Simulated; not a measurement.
## Polymorphs of Ti₃Al₄Ni

All numbers below come from DFT PBE, scalar-relativistic, plane waves, PAW. Settings: cutoff 420 eV, Γ-centred meshes spaced at most about 0.3 Å⁻¹, and about 0.25 Å⁻¹ or finer for metals (2π included), Gaussian smearing. Spin is collinear in cells that carry moments; the others ran without spin or lost their moments.

Formation energies are uncorrected and refer to the elements' standard structures at the same level.

These are static total energies at zero pressure. Only the structures computed here compete, so a lower one can exist. For metals, differences of a few meV/atom aren't resolved. A magnetic state wasn't ruled out in cells without spin, among them P4/mmm at 15.2 Å³/atom, P4/mmm at 15.3 Å³/atom. The magnetic state reached may not be the lowest.

Invented guesses were relaxed alike, and ends that match in structure, energy and magnetic state were merged. ΔE counts from the first row. Coordination counts all near atoms (those within 1.25 times the shortest distance at each site; a plus sign parts nearer from farther groups; a slash parts the counts of unlike sites). The ends were matched against large subsets of the Crystallography Open Database and the Materials Project, so a missing match doesn't prove that a structure is unreported.

```
#                     reached from  type and space group  atoms  Å³/atom                   coordination  ΔE (meV/atom)  gap on mesh (eV)           moments  in databases                                           checks
1  Ti/Ni ordered on a cell of AlNi      P4/mmm (No. 123)      8     15.2  Ti 12/12+1, Al 12/4+9, Ni 8+4              0              0.00              none      no match                                                -
2  Ti/Ni ordered on a cell of AlNi      P4/mmm (No. 123)      8     15.2       Ti 14/8+6, Al 12, Ni 8+6             59              0.00              none      no match  imaginary modes on a 1×1×2 q mesh (to 28i cm⁻¹)
3  Ti/Ni ordered on a cell of TiAl      P4/mmm (No. 123)      8     15.3           Ti 12, Al 12, Ni 8+4             92              0.00              none      no match              no imaginary mode on a 1×1×2 q mesh
4  Ti/Ni ordered on a cell of TiAl      P4/mmm (No. 123)      8     15.3            Ti 12, Al 12, Ni 12            101              0.00  parallel, 0.5 μB      no match                                                -
5  Ti/Ni ordered on a cell of AlNi       Im-3m (No. 229)      8     15.3         Ti 8+6, Al 8+6, Ni 8+6            138              0.00              none      no match                                                -
```

The lowest: Space group P4/mmm (No. 123), tetragonal, a = 2.837 Å, c = 15.102 Å. Ti on a site of symmetry 4/mmm is surrounded by 4 Ti at 2.84 Å and 8 Al at 2.86 Å; Ti on a site of symmetry 4mm has 8 Al at 2.83–2.86 Å and 4 Ti at 2.84 Å; around Al on its first site lie 4 Al at 2.84 Å and 8 Ti at 2.86 Å; Al on its second site has 4 Ni at 2.50 Å, 4 Ti at 2.83 Å and 5 Al at 2.84–2.97 Å; around Ni lie 8 Al at 2.50 Å and 4 Ni at 2.84 Å. Its energy over the elements is −0.48 eV/atom. A negative formation energy is needed for stability but isn't enough: competing phases decide. An observed structure of this formula, if there is one, may be missing.

Space group P4/mmm (No. 123). a = 2.837 Å, b = 2.837 Å, c = 15.102 Å, α = 90.00°, β = 90.00°, γ = 90.00°
```json
{"atom": "Ti", "site": "1a", "symmetry": "4/mmm", "x": "0.0000", "y": "0.0000", "z": "0.0000"}
{"atom": "Ti", "site": "2g", "symmetry": "4mm", "x": "0.0000", "y": "0.0000", "z": "0.2693"}
{"atom": "Al", "site": "2h", "symmetry": "4mm", "x": "0.5000", "y": "0.5000", "z": "0.1347"}
{"atom": "Al", "site": "2h", "symmetry": "4mm", "x": "0.5000", "y": "0.5000", "z": "0.4016"}
{"atom": "Ni", "site": "1b", "symmetry": "4/mmm", "x": "0.0000", "y": "0.0000", "z": "0.5000"}
```

The second: Space group P4/mmm (No. 123), tetragonal, a = 6.276 Å, c = 3.092 Å. Ti on a site of symmetry mmm has 8 Al at 2.71 Å, 4 Ti at 3.09–3.14 Å and 2 Ni at 3.14 Å; Ti on a site of symmetry 4/mmm has 8 Al at 2.90 Å and 6 Ti at 3.09–3.14 Å; Al has 2 Ni at 2.51 Å, 4 Ti at 2.71 Å, 2 Al at 2.81 Å, 2 Ti at 2.90 Å and 2 Al at 3.09 Å; Ni has 8 Al at 2.51 Å, 2 Ni at 3.09 Å and 4 Ti at 3.14 Å. Counting all near atoms, the first has Ti 12/12+1, Al 12/4+9, Ni 8+4 and the second has Ti 14/8+6, Al 12, Ni 8+6. Shaken at random and relaxed again, row 1 came back. Cells without such a test can be saddle points. Some candidate types were left out of the draw beforehand, so a known form may be missing.
